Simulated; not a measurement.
**Structure optimisation: cadmium, omega (AlB2-type)**

Method: DFT, PBEsol, plane waves (420 eV) with PAW, scalar-relativistic. (PAW data from PBE, frozen cores regenerated.)

k-point mesh 7×7×10, Fermi-Dirac smearing 0.1 eV, no spin polarisation. Cell and atoms relax.

Starting structure:

```yaml
crystal:
  lattice:
    - [4.959407163, 0.0, 0.0]
    - [-2.4797035815, 4.2949725909, 0.0]
    - [0.0, 0.0, 3.0401165909]
  atoms:
    - { symbol: Cd, position: [0.0, 0.0, 0.0] }
    - { symbol: Cd, position: [0.3333333333, 0.6666666667, 0.5] }
    - { symbol: Cd, position: [0.6666666667, 0.3333333333, 0.5] }
hamiltonian:
  xc: pbesol
  pseudopotentials:
    kind: paw
    paw:
      Cd: "pseudopotentials/Cd.paw"
basis:
  ecutwfc: 420
  fft_grid_basis: typed
kpoints:
  mp_grid: { grid: [7, 7, 10], shift: [0, 0, 0] }
magnetization:
  spin_polarized: false
scf:
  occupations: { method: fermi_dirac, width: 0.1 }
relax:
  max_steps: 60
  f_tol: 0.01
  cell: {}
```

Task: What cell does the relaxation end in?

Result: P6/mmm with a = 4.999 Å, c = 2.993 Å (c/a = 0.599); 21.59 Å³ per atom against 21.59 at the start (0.0 %).

Task: How much energy does the relaxation gain?

Result: 1.0 meV per atom.

Path of the relaxation (the plane waves are chosen anew near the end, which can shift the energy a little):

```
step  E − E(final) (meV/atom)  V (Å³/atom)  P (GPa)  max force (eV/Å)
   0                     0.97       21.585     0.06             0.000
   1                     0.31       21.594     0.02             0.000
   2                     0.00       21.552     0.09             0.000
   3                     0.00       21.590     0.00             0.000
   4                     0.00       21.590     0.00             0.000
```

Timing: the PBEsol relaxation behind this (3 atoms in its input) needed 9.8 s of wall time on 2 threads (processor not recorded). The program was a development build.
